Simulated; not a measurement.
Below is a relaxed structure of Al₄CoRu₃. The cell was found from a structure generator's guess, not taken from experiment.

These are results of DFT PBE, scalar-relativistic, plane waves, PAW, not measurements. Cutoff 420 eV, Γ-centred mesh, Gaussian smearing, no spin polarisation.

```cif
data_structure
_symmetry_space_group_name_H-M 'P 1'
_symmetry_Int_Tables_number 1
_cell_length_a 4.1994
_cell_length_b 4.1994
_cell_length_c 5.9532
_cell_angle_alpha 90.000
_cell_angle_beta 90.000
_cell_angle_gamma 90.000
_cell_volume 104.98
loop_
_atom_site_label
_atom_site_type_symbol
_atom_site_fract_x
_atom_site_fract_y
_atom_site_fract_z
_atom_site_occupancy
Al1 Al 0.50000 0.00000 0.75401 1
Al2 Al 0.50000 0.00000 0.24599 1
Al3 Al 0.00000 0.50000 0.75401 1
Al4 Al 0.00000 0.50000 0.24599 1
Co1 Co 0.00000 0.00000 0.00000 1
Ru1 Ru 0.00000 0.00000 0.50000 1
Ru2 Ru 0.50000 0.50000 0.50000 1
Ru3 Ru 0.50000 0.50000 0.00000 1
```

Formation energies are uncorrected and refer to the elements' standard structures at the same level.

Question: Find its symmetry and describe it.

Answer: P4/mmm (No. 123). Conventional cell: a = 4.199 Å, c = 5.953 Å. Al has 2 Co at 2.56 Å, 6 Ru at 2.56–2.59 Å and 6 Al at 2.93–3.02 Å; around Co lie 8 Al at 2.56 Å and 6 Ru at 2.97–2.98 Å; Ru on its first site is surrounded by 8 Al at 2.59 Å, 4 Ru at 2.97 Å and 2 Co at 2.98 Å; around Ru on its second site lie 8 Al at 2.59 Å and 6 Ru at 2.97–2.98 Å; 1 more site not described.

Question: How far does it lie from the elements in energy?

Answer: −0.63 eV/atom. It lies below the elements, which doesn't yet make it stable against other compounds or structures.

Question: Is it a metal?

Answer: Yes, bands cross the Fermi level on the 10×10×6 mesh.

The last run used a 10×10×6 mesh (in the run's order of axes) for its 8-atom cell and Gaussian smearing of 0.10 eV. Trial moments died out on the coarse mesh, so the last step has no spin; another magnetic start might hold. Symmetry constrained the relaxation, so the result can be a saddle point.

Wall times with 8 atoms in the input, where recorded: PBE single point, 56 s; PBE cell relaxation (2 runs), 3.7 to 3.8 min each. They ran on one thread of Intel Xeon at 2.5 GHz (Skylake/Cascade Lake). Launch command: `dft run input.yaml --threads 1 --pin off --max-ram 2560MiB --backend cpu --events-out ev --progress --plain --runs-dir out`. The times give a sense of scale, and aren't a controlled comparison. The hosts were shared, so the times are rough. The program was a development build.
